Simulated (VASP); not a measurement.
## SiS2: relaxation of cell and atoms with PBE

The system is SiS2.

```
CELL_PARAMETERS angstrom
-3.74744 3.74744 3.74744
3.74744 -3.74744 3.74744
3.74744 3.74744 -3.74744
ATOMIC_POSITIONS crystal
Si 0.50000 0.00000 0.50000
Si 0.50000 0.50000 0.00000
Si 0.00000 0.50000 0.50000
S 0.50000 0.75000 0.25000
S 0.50000 0.25000 0.75000
S 0.25000 0.75000 0.50000
S 0.75000 0.25000 0.50000
S 0.25000 0.50000 0.75000
S 0.75000 0.50000 0.25000
```

The cell was built by a generator and needn't be a form met in nature.

| Item | Value |
| --- | --- |
| Program | VASP 6.6.1 |
| Task | relaxation of cell and atoms |
| Functional | PBE |
| Potentials or basis | VASP PAW PBE potentials, release 64 (Si, S) |
| Cutoff | 600 eV |
| k mesh | 4 × 4 × 4 |
| Occupations | gaussian, width 0.1 eV |
| Spin | no spin polarisation |
| Dipole correction | no |
| Further INCAR settings | ALGO = Normal; EDIFF = 1e-07; IBRION = 2; EDIFFG = -0.04; NSW = 90; ISIF = 3 |

```
Relaxed volume                         : 38.07 Å³/atom
Relaxed cell                           : a = 7.635 Å, b = 7.635 Å, c = 7.635 Å, α = 109.47°, β = 109.47°, γ = 109.47°
Space group after relaxing (to 0.05 Å) : Im-3m (No. 229)
Energy gained by relaxing              : 1402.9 meV/atom
Ionic steps                            : 3
Pressure after relaxing                : 0.1 GPa
Band gap on the k mesh                 : none (metal or under the smearing width)
```

The path:
| step | energy change (eV) | largest force (eV/Å) | pressure (GPa) | volume (Å³) |
| --- | --- | --- | --- | --- |
| 1 | 0.0000 | 0.0000 | 46.96 | 210.51 |
| 2 | -9.2431 | 0.0000 | -5.07 | 496.02 |
| 3 | -12.6263 | 0.0000 | 0.09 | 342.64 |

Final structure:
```
Si S
1.0
    -4.40817    4.40817    4.40817
     4.40817   -4.40817    4.40817
     4.40817    4.40817   -4.40817
Si S
3 6
Direct
  0.50000 0.00000 0.50000
  0.50000 0.50000 0.00000
  0.00000 0.50000 0.50000
  0.50000 0.75000 0.25000
  0.50000 0.25000 0.75000
  0.25000 0.75000 0.50000
  0.75000 0.25000 0.50000
  0.25000 0.50000 0.75000
  0.75000 0.50000 0.25000
```

Levels at points of the mesh, in eV from the Fermi level:
```tsv
k point	band 21	band 22	band 23	band 24	band 25	band 26	band 27	band 28
(0.00, 0.00, 0.00)	-0.85	-0.85	-0.25	-0.25	-0.25	2.59	2.59	2.59
(0.50, 0.00, 0.00)	-1.09	-1.06	-0.34	0.01	0.14	0.24	2.08	2.35
(0.50, 0.50, 0.50)	-0.42	-0.32	-0.32	-0.32	1.00	1.00	2.09	2.09
```

Run time: 5.5 min on 1 thread of Intel(R) Xeon(R) Platinum 8559C (Emerald Rapids), on a shared host, peak memory 0.41 GiB.

Caveat: the volume moved by over 15 % at a fixed basis, so the end points are rough.
